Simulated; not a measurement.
Two free-standing sheets computed with a PAW code: TiS2 (1T monolayer, relaxed with r2SCAN, a = 3.425 Å); ZrO2 (1T monolayer, relaxed with r2SCAN, a = 3.266 Å). Levels count from the vacuum; they are Kohn-Sham or hybrid levels of free sheets, without interface dipoles, strain from stacking or quasiparticle shifts. Computed values alone, no measurements; non-magnetic cells, some hypothetical.

```json
{"level": "r2SCAN", "TiS2 valence top (eV)": "-6.12", "TiS2 conduction bottom (eV)": "-5.77", "ZrO2 valence top (eV)": "-8.17", "ZrO2 conduction bottom (eV)": "-3.19"}
{"level": "HSE06", "TiS2 valence top (eV)": "-6.35", "TiS2 conduction bottom (eV)": "-5.51", "ZrO2 valence top (eV)": "-8.92", "ZrO2 conduction bottom (eV)": "-2.79"}
{"level": "PBE0", "TiS2 valence top (eV)": "-6.67", "TiS2 conduction bottom (eV)": "-5.17", "ZrO2 valence top (eV)": "-9.32", "ZrO2 conduction bottom (eV)": "-2.42"}
```

(1) Work out the band offsets of the pair with HSE06.

(2) Which type of alignment is that, and where do carriers collect?

(3) What is the lattice mismatch?

(4) Do the edges of ZrO2 straddle the water redox levels at pH 0, −4.44 and −5.67 eV?

Results:

(1) Valence offset: -6.35 − (-8.92) = 2.57 eV, with TiS2 on top. Conduction offset: |-5.51 − (-2.79)| = 2.72 eV, with TiS2 lower.

(2) Type I: both edges of TiS2 lie inside the gap of ZrO2, so electrons and holes collect in TiS2. All levels in the table give this type.

(3) (3.266 − 3.425)/3.425 = -4.6 %, so a stack forms a moiré pattern or strains both layers.

(4) The conduction bottom, -2.79 eV, lies 1.65 eV above H⁺/H₂, and the valence top, -8.92 eV, 3.25 eV below O₂/H₂O: yes, before overpotentials and solvation.

Where an edge lies off the special points, it is a point of the mesh or the k point where a search put PBE's edge or least direct gap, reused for the other functionals, whose own edges may lie a little apart.

The meshes of the hybrids are coarse, so their gaps aren't converged to the digits shown.

Wall time of the runs with 3 atoms in the input, where recorded: PBE band structure, 3.7 s on 2 threads; r2SCAN relaxation, 4.9 s on one NVIDIA H100 GPU, with 2 threads; r2SCAN single point, 8 s on 2 threads; PBE relaxation, 15 s on one NVIDIA H100 GPU, with 2 threads; PBE0 single point, 25 s on one NVIDIA H100 GPU, with 2 threads; HSE06 single point, 27 s on one NVIDIA H100 GPU, with 2 threads. They ran on 2 threads of AMD EPYC 7R13 (Zen 3), plus one NVIDIA H100 GPU for 4 of the runs. Each time covers all that its run computed. The hosts were shared, and the program was a development build.
